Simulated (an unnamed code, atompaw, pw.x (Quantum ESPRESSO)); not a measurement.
From atom to crystal: PAW (atompaw) potential for H (Z = 1)

hydrogen (H), PAW, made with atompaw 4.2.0.5 (PBEsol, scalar-relativistic). Core none, reference 1s1. Waves: 1s (bound): rc 1.25 bohr; 1s channel at 2.2 Ry: rc 1.25 bohr; 2p channel at -0.1 Ry: rc 1.15 bohr; 2p channel at 0.35 Ry: rc 1.25 bohr. Local part: vpsmatchnc scheme with l = 2 at 0 Ry, radius 1.05 bohr. Core correction: none. Augmentation charge: gaussian compensation charge, radius 0.95 bohr; PAW radius 1.25 bohr; waves and projectors: custom polynom2 7 10 vanderbiltortho.

Atomic tests: cutoffs needed: 10 Ry and 18 Ry (the cutoffs (Ry, on a coarse ladder) from which the occupation-weighted sum of valence levels, in a spherical-Bessel basis at the reference potential, stays within 10 and 1 mRy of its value at 400 Ry); ghost test: no extra level below or beside the all-electron valence levels (s, p, d, f tested) (spherical-Bessel basis up to 400 Ry, 20 bohr box); lowest eigenvalue of the overlap operator: 0.13 (p channel).

Crystal test: bcc H in pw.x 7.5, no spin, 18³ k-points, Fermi–Dirac smearing 0.01 Ry, cutoffs 40/400 Ry. The reference is all-electron LAPW (unnamed code) with the same functional, mesh and smearing; V0 and B0 come from Birch–Murnaghan fits to the pressures at five volumes. Errors are pseudo minus all-electron; Δ is the rms difference of the E(V) curves that follow from these fits, minima aligned, over ±6 % about the mean V0. Mesh and smearing are coarse, so the numbers serve the comparison and aren't converged zero-temperature values; the lattice is a test structure that the element need not adopt.

All-electron: a0 = 1.799 Å (V0 = 2.91 Å³/atom), B0 = 114.0 GPa.

Problem. How far does the potential miss the all-electron equation of state?

Solution. mean pressure error (GPa): +0.03; a0 (Å): 1.799; a0 error (%): +0.01; B0 error (%): +0.1; Δ (meV/atom): 0.0. The logarithmic derivative shows an extra or strongly shifted pseudo pole above the reference energy (p near 1.78 Ry).

| V (Å³/atom) | P all-electron (GPa) | P pseudo (GPa) |
| --- | --- | --- |
| 2.828 | 3.50 | 3.55 |
| 2.903 | 0.38 | 0.42 |
| 2.977 | -2.42 | -2.39 |
| 3.051 | -4.93 | -4.90 |
| 3.126 | -7.19 | -7.17 |

Problem. At the middle volume, how do free energy and pressure move when the wave cutoff is lowered (ecutrho held at 400 Ry)?

Solution.

```json
{"cutoff (Ry)": "18", "shift of F (meV/atom)": "+6.7", "shift of P (GPa)": "-1.74"}
{"cutoff (Ry)": "24", "shift of F (meV/atom)": "+0.7", "shift of P (GPa)": "-0.18"}
{"cutoff (Ry)": "32", "shift of F (meV/atom)": "+0.1", "shift of P (GPa)": "+0.01"}
```

Input at the middle volume:

```
&control
  calculation='scf', prefix='x', pseudo_dir='./', outdir='./tmp', tstress=.true., disk_io='none'
/
&system
  ibrav=0, nat=1, ntyp=1, ecutwfc=40, ecutrho=400, nbnd=7,
  occupations='smearing', smearing='fd', degauss=0.01
/
&electrons
  conv_thr=1e-09, mixing_beta=0.4, electron_maxstep=70
/
ATOMIC_SPECIES
H 1.0 H.UPF
CELL_PARAMETERS angstrom
  -0.90623246 0.90623246 0.90623246
  0.90623246 -0.90623246 0.90623246
  0.90623246 0.90623246 -0.90623246
ATOMIC_POSITIONS crystal
H 0.0000 0.0000 0.0000
K_POINTS automatic
18 18 18 0 0 0
```

```bash
pw.x < H.scf.in > H.scf.out
```

Lines of the output:

```
Message from routine setup:
     using ibrav=0 with symmetry is DISCOURAGED, use correct ibrav instead
     lattice parameter (alat)  =       2.9662  a.u.
     unit-cell volume          =      20.0898 (a.u.)^3
     number of electrons       =         1.00
     number of Kohn-Sham states=            7
     kinetic-energy cutoff     =      40.0000  Ry
     charge density cutoff     =     400.0000  Ry
     scf convergence threshold =      1.0E-09
     Exchange-correlation= SLA PW PSX PSC
     number of k points=   195  Fermi-Dirac smearing, width (Ry)=  0.0100
     iteration #  1     ecut=    40.00 Ry     beta= 0.40
     total energy              =      -1.07072949 Ry
     estimated scf accuracy    <       0.00000463 Ry
     iteration #  2     ecut=    40.00 Ry     beta= 0.40
     total energy              =      -1.07092130 Ry
     estimated scf accuracy    <       0.00000209 Ry
     iteration #  3     ecut=    40.00 Ry     beta= 0.40
     total energy              =      -1.07092739 Ry
     estimated scf accuracy    <       0.00000020 Ry
     iteration #  4     ecut=    40.00 Ry     beta= 0.40
     total energy              =      -1.07092745 Ry
     estimated scf accuracy    <       0.00000005 Ry
     iteration #  5     ecut=    40.00 Ry     beta= 0.40
     the Fermi energy is     3.7883 ev
!    total energy              =      -1.07092745 Ry
     estimated scf accuracy    <          2.6E-11 Ry
     smearing contrib. (-TS)   =      -0.00043778 Ry
     The total energy is F=E-TS. E is the sum of the following terms:
     one-electron contribution =       0.63734637 Ry
     hartree contribution      =       0.02046142 Ry
     xc contribution           =      -0.66817296 Ry
     ewald contribution        =      -1.06253058 Ry
     one-center paw contrib.   =       0.00240607 Ry
     convergence has been achieved in   5 iterations
          total   stress  (Ry/bohr**3)                   (kbar)     P=      -23.85
     Message from routine punch:
     Nothing written, as per user request (disk_io='none')
```

The run at the middle volume (195 k-points, 5 iterations) took about 1.4 s on one core of a shared host (AMD EPYC 9R45 96-Core Processor, 96 threads, 376 GiB, load 35).
